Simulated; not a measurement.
## Relaxing antimony (A15)

Level of theory: DFT, BLYP, plane waves (420 eV) with PAW, scalar-relativistic. The PAW files were generated under PBE, with cores re-solved for the functional.

k-point mesh 4×4×4, Fermi-Dirac smearing 0.1 eV, no spin polarisation. Cell and atoms relax.

Starting structure:

```
CELL_PARAMETERS angstrom
6.01350 0.00000 0.00000
0.00000 6.01350 0.00000
0.00000 0.00000 6.01350
ATOMIC_POSITIONS crystal
Sb 0.00000 0.00000 0.00000
Sb 0.50000 0.50000 0.50000
Sb 0.25000 0.00000 0.50000
Sb 0.75000 0.00000 0.50000
Sb 0.50000 0.25000 0.00000
Sb 0.50000 0.75000 0.00000
Sb 0.00000 0.50000 0.25000
Sb 0.00000 0.50000 0.75000
```

What cell does the relaxation end in?

Pm-3n with a = 6.289 Å; 31.09 Å³ per atom against 27.18 at the start (14.4 %).

How much energy does the relaxation gain?

79.9 meV per atom.

Timing: the BLYP relaxation behind this (8 atoms in its input) took 13 s of wall time on 4 threads of Arm Neoverse V1, with a peak memory of 0.79 GiB. The host was shared, so the time is rough. The program was a development build.
